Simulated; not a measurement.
**Relaxing potassium (diamond)**

Level of theory: DFT, LDA (PW92), plane waves (420 eV) with PAW, scalar-relativistic. (PAW data from PBE, frozen cores regenerated.)

k-point mesh 6×6×6, Fermi-Dirac smearing 0.1 eV, no spin polarisation. Cell and atoms relax.

Starting structure:

```cif
data_structure
_symmetry_space_group_name_H-M 'P 1'
_symmetry_Int_Tables_number 1
_cell_length_a 6.4819
_cell_length_b 6.4819
_cell_length_c 6.4819
_cell_angle_alpha 60.000
_cell_angle_beta 60.000
_cell_angle_gamma 60.000
_cell_volume 192.57
loop_
_atom_site_label
_atom_site_type_symbol
_atom_site_fract_x
_atom_site_fract_y
_atom_site_fract_z
_atom_site_occupancy
K1 K 0.12500 0.12500 0.12500 1
K2 K 0.87500 0.87500 0.87500 1
```

What cell does the relaxation end in?

Fd-3m with a = 9.167 Å; 96.29 Å³ per atom against 96.29 at the start (0.0 %).

How much energy does the relaxation gain?

0.0 meV per atom.

Path of the relaxation (the plane waves are chosen anew near the end, which can shift the energy a little):

| step | E − E(final) (meV/atom) | V (Å³/atom) | P (GPa) | max force (eV/Å) |
| --- | --- | --- | --- | --- |
| 0 | 0.00 | 96.286 | 0.00 | 0.000 |
| 1 | 0.00 | 96.286 | 0.00 | 0.000 |

Cost: the run behind this (2 atoms in its input) needed 3.3 s on 2 threads (processor not recorded). The program was a development build.
